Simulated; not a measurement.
The calculation used DFT PBE, scalar-relativistic, plane waves, PAW. Settings: cutoff 420 eV, Γ-centred meshes spaced at most about 0.3 Å⁻¹ (2π included), Gaussian smearing. No spin polarisation.

All energies are static (0 K, no zero-point motion).

Two relaxed structures of Al2BAs3:

1. Space group P3m1 (No. 156), trigonal, a = 3.839 Å, c = 9.563 Å. Al on its first site is surrounded by 4 As at 2.41–2.49 Å; around Al on its second site lie 4 As at 2.41–2.46 Å; B has 1 As at 2.08 Å and 3 As at 2.31 Å; As on its first site has 3 B at 2.31 Å and 1 Al at 2.49 Å; As on its second site is surrounded by 1 B at 2.08 Å and 3 Al at 2.41 Å; 1 more site not described.

2. Space group I-4m2 (No. 119), tetragonal, a = 3.799 Å, c = 16.744 Å. Around Al lie 4 As at 2.43–2.44 Å; B has 4 As at 2.22 Å; around As on a site of symmetry 2mm lie 2 B at 2.22 Å and 2 Al at 2.44 Å; As on a site of symmetry -4m2 has 4 Al at 2.43 Å.

Problem. Which would you expect to be lower, and how large is the difference?

Solution. Cell 2 is lower, by 18 meV/atom. Cell 1 has Al and B ordered on zinc blende sites, space group P3m1 (No. 156), 20.3 Å³/atom and a gap of 0.34 eV on its mesh; cell 2 has Al and B ordered on zinc blende sites, space group I-4m2 (No. 119), 20.1 Å³/atom and a gap of 0.84 eV. Counting As atoms around Al and B (those within 1.25 times the shortest such distance or 1.15 times the sum of covalent radii, 1.27 where that leaves under three; a plus sign parts nearer from farther groups), cell 1 has Al 4, B 1+3 and cell 2 has Al 4, B 4. Both come from invented guesses. Shaken at random and relaxed again, cell 1 came back. Shaken at random and relaxed again, cell 2 came back.

Kohn–Sham gaps at this level usually fall short of measured ones.
